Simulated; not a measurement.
All numbers below come from DFT PBE, scalar-relativistic, plane waves, PAW. All cells share a 420 eV cutoff and Γ-centred k meshes spaced at most about 0.3 Å⁻¹ (about 0.25 or finer for metals, 2π included). No spin polarisation.

Each guess is relaxed in cell and atoms at zero pressure, on a coarse mesh first where it starts far from rest and then on a converged one. The steps can't lower the symmetry of the start, but it can rise. Energies are static (0 K, no zero-point motion).

Two unrelaxed guesses for SiC₄:

Guess 1.

```cif
data_structure
_symmetry_space_group_name_H-M 'C2/m'
_symmetry_Int_Tables_number 12
_cell_length_a 5.1354
_cell_length_b 3.6329
_cell_length_c 4.1273
_cell_angle_alpha 90.000
_cell_angle_beta 108.857
_cell_angle_gamma 90.000
_cell_volume 72.87
loop_
_atom_site_label
_atom_site_type_symbol
_atom_site_symmetry_multiplicity
_atom_site_Wyckoff_symbol
_atom_site_fract_x
_atom_site_fract_y
_atom_site_fract_z
_atom_site_occupancy
Si1 Si 2 b 0.00000 0.50000 0.00000 1
C1 C 4 i 0.65750 0.50000 0.65500 1
C2 C 4 i 0.16370 0.50000 0.67500 1
```

Guess 2.

```cif
data_structure
_symmetry_space_group_name_H-M 'R-3m:H'
_symmetry_Int_Tables_number 166
_cell_length_a 3.3763
_cell_length_b 3.3763
_cell_length_c 16.5402
_cell_angle_alpha 90.000
_cell_angle_beta 90.000
_cell_angle_gamma 120.000
_cell_volume 163.28
loop_
_atom_site_label
_atom_site_type_symbol
_atom_site_symmetry_multiplicity
_atom_site_Wyckoff_symbol
_atom_site_fract_x
_atom_site_fract_y
_atom_site_fract_z
_atom_site_occupancy
Si1 Si 3 a 0.00000 0.00000 0.00000 1
C1 C 6 c 0.33333 0.66667 0.29167 1
C2 C 6 c 0.00000 0.00000 0.12500 1
```

Question: Which guess leads to the lower structure, and by how much?

Answer: Guess 1 ends lower, by 0.69 eV/atom. Guess 1: C2/m at 7.3 Å³/atom → C2/m at 13.2 Å³/atom; Guess 2: R-3m at 10.9 Å³/atom → R-3m at 11.8 Å³/atom. Counting C atoms around Si (those within 1.25 times the shortest such distance or 1.15 times the sum of covalent radii; a plus sign parts nearer from farther groups), the end of guess 1 has Si 4+2 and the end of guess 2 has Si 6. The end of guess 1 holds C–C chains (shortest 1.37 Å); the end of guess 2 holds C–C nets (shortest 1.52 Å). End of guess 1. Conventional cell: a = 4.831 Å, b = 7.170 Å, c = 4.150 Å, β = 112.9°. Si has 4 C at 1.96 Å and 2 C at 2.41 Å; around C on its first site lie 2 C at 1.37–1.41 Å and 1 Si at 1.96 Å; around C on its second site lie 2 C at 1.41–1.42 Å, 1 Si at 1.96 Å, 1 C at 2.30 Å and 1 Si at 2.41 Å. End of guess 2. Conventional cell: a = 2.640 Å, c = 29.420 Å. Si has 6 C at 1.90 Å; C on its first site is surrounded by 3 Si at 1.90 Å; C on its second site has 3 C at 1.52 Å.

Cells without such a test can be saddle points. Shaken at random and relaxed again, the end of guess 1 falls into a cell with space group P-1 (No. 2), 0.39 eV/atom lower, so it is a saddle point or a shallow minimum. Neither end is the lowest form computed: that has space group P6_3/mmc (No. 194) and lies 0.78 eV/atom below the better end. Even the lowest of the cells shown lies +0.98 eV/atom against the elements. Weakly bound directions are ill-defined at this level, which has no dispersion term (C2/m, R-3m), and this can change margins and order among such cells. Some structure types and database cells were kept out of the candidates from the start, so a known form may be missing.
